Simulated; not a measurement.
The elements of this relaxed trial crystal are hidden behind letters.

```
lattice vectors (Å)
   4.3047    2.4853    3.7338
  -4.3047    2.4853    3.7338
   0.0000   -4.9707    3.7338
fractional positions
X 0.5087 0.5087 0.5087
Z 0.9893 0.4902 0.9893
Z 0.4902 0.9893 0.9893
Z 0.9893 0.9893 0.4902
Q 0.5293 0.0207 0.5293
Q 0.0207 0.5293 0.5293
Q 0.0272 0.0272 0.0272
Q 0.5293 0.5293 0.0207
```

The calculation used DFT PBE, scalar-relativistic, plane waves, PAW. Plane waves to 420 eV, a 6×6×6 mesh through Γ for the 8-atom cell and 0.01 eV Gaussian smearing; no spin polarisation.

- Space group: R3m (No. 160)
- Conventional cell: a = 8.609 Å, c = 11.201 Å
- Volume per atom: 29.96 Å³
- Density: 5.87 g/cm³
- Energy over the elements: −0.124 eV/atom
- Gap on the 6×6×6 mesh of the 8-atom cell: 0.14 eV

Energies are uncorrected and count from the elements' standard states at the same level.

**Question.** X is a p-block element of period 5, Z is a p-block element of period 4 and Q is a p-block element of period 5. Which elements are they?

**Answer.** X = Sn, Z = Ge, Q = Te, so the formula is SnGe3Te4. Density times volume gives a mean mass of 5.87 × 29.96/1.6605 = 105.9 u per atom, and this set has 105.9 u. Sn is surrounded by 6 Te at 3.03–3.20 Å; around Ge lie 3 Te at 2.86–2.88 Å and 3 Te at 3.37–3.39 Å; Te on a site of symmetry m has 2 Ge at 2.86 Å, 2 Sn at 3.03–3.20 Å and 2 Ge at 3.39 Å; 1 more site not described. Other sets within the hints have nearly the same mass, so mass alone doesn't settle it; this one was computed.

These runs have no spin–orbit coupling, which can matter for Te. Kohn–Sham gaps at this level usually fall short of measured ones. The missing spin–orbit coupling can work the other way here. Symmetry constrained the relaxation, so the result can be a saddle point.

Wall times with 8 atoms in the input, where recorded: PBE single point, 4.8 s; PBE cell relaxation (3 runs), 31 to 98 s each. They ran on one thread of Intel Xeon 6975P-C (Granite Rapids). Launch command: `dft run input.yaml --threads 1 --pin off --max-ram 2560MiB --backend cpu --events-out ev --progress --plain --runs-dir out`. The times give a sense of scale, and aren't a controlled comparison. The hosts were shared, and the program was a development build.
